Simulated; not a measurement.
Elements on the sites of an ideal zinc blende lattice, at a guessed lattice constant:

```
CELL_PARAMETERS angstrom
2.77705 2.77705 5.55411
-2.77705 -2.77705 5.55411
8.33116 -5.55411 2.77705
ATOMIC_POSITIONS crystal
Al 0.60000 0.00000 0.80000
Al 0.00000 0.00000 0.00000
Al 0.40000 0.00000 0.20000
Al 0.80000 0.00000 0.40000
Al 0.90000 0.50000 0.20000
Ga 0.20000 0.00000 0.60000
Ga 0.10000 0.50000 0.80000
Ga 0.30000 0.50000 0.40000
Ga 0.70000 0.50000 0.60000
Ga 0.50000 0.50000 0.00000
As 0.57500 0.87500 0.60000
As 0.47500 0.37500 0.80000
As 0.97500 0.87500 0.80000
As 0.37500 0.87500 0.00000
As 0.77500 0.87500 0.20000
As 0.67500 0.37500 0.40000
As 0.17500 0.87500 0.40000
As 0.07500 0.37500 0.60000
As 0.87500 0.37500 0.00000
As 0.27500 0.37500 0.20000
```

Cell and atoms were relaxed without symmetry on coarser meshes and computed once more. These are results of an electronic-structure code, DFT PBE, scalar-relativistic, plane waves, PAW, not measurements.

Plane waves to 420 eV, a k mesh through Γ of 4×4×3 on the computed 20-atom cell and Gaussian smearing (0.02 eV); no spin polarisation.

The relaxation ran on 2×2×2 (shifted) and then 3×3×2 k points with a smearing of 0.1 eV, from sites shaken by 0.02 Å.

What does the relaxation give?

A volume of 23.59 Å³/atom and a gap on the mesh of 0.82 eV. It lies 0.42 eV/atom below the elements' standard states (static lattices, no corrections for gases). The atoms leave their sites by 0.01 Å (root mean square) and 0.01 Å at most, and the cell stretches by up to 0.1 % at fixed volume.

```yaml
crystal:
  lattice:
    - [2.87012, 2.87060, 5.73196]
    - [-2.87062, -2.87009, 5.73196]
    - [8.60330, -5.73287, 2.86535]
  atoms:
    - { symbol: Al, position: [0.60093, 0.99915, 0.79937] }
    - { symbol: Al, position: [0.00099, 0.99976, 0.99950] }
    - { symbol: Al, position: [0.40154, 0.99960, 0.19917] }
    - { symbol: Al, position: [0.80064, 0.99993, 0.39912] }
    - { symbol: Al, position: [0.90013, 0.50092, 0.19928] }
    - { symbol: Ga, position: [0.20069, 0.99942, 0.59933] }
    - { symbol: Ga, position: [0.10046, 0.50009, 0.79944] }
    - { symbol: Ga, position: [0.30067, 0.50007, 0.39916] }
    - { symbol: Ga, position: [0.69994, 0.50063, 0.59921] }
    - { symbol: Ga, position: [0.50041, 0.50008, 0.99926] }
    - { symbol: As, position: [0.57638, 0.87601, 0.59919] }
    - { symbol: As, position: [0.47606, 0.37358, 0.79920] }
    - { symbol: As, position: [0.97486, 0.87559, 0.80002] }
    - { symbol: As, position: [0.37544, 0.87600, 0.99938] }
    - { symbol: As, position: [0.77578, 0.87515, 0.19926] }
    - { symbol: As, position: [0.67656, 0.37423, 0.39863] }
    - { symbol: As, position: [0.17533, 0.87573, 0.39863] }
    - { symbol: As, position: [0.07546, 0.37488, 0.59934] }
    - { symbol: As, position: [0.87585, 0.37413, 0.00000] }
    - { symbol: As, position: [0.27459, 0.37393, 0.19924] }
```

An odd mesh misses points on the zone edge, so a gap read on it can be too wide.

Cost: 2 runs of about 8.8 core-minutes in all (earlier runs that led there not counted), on Arm Neoverse V2 (shared hosts).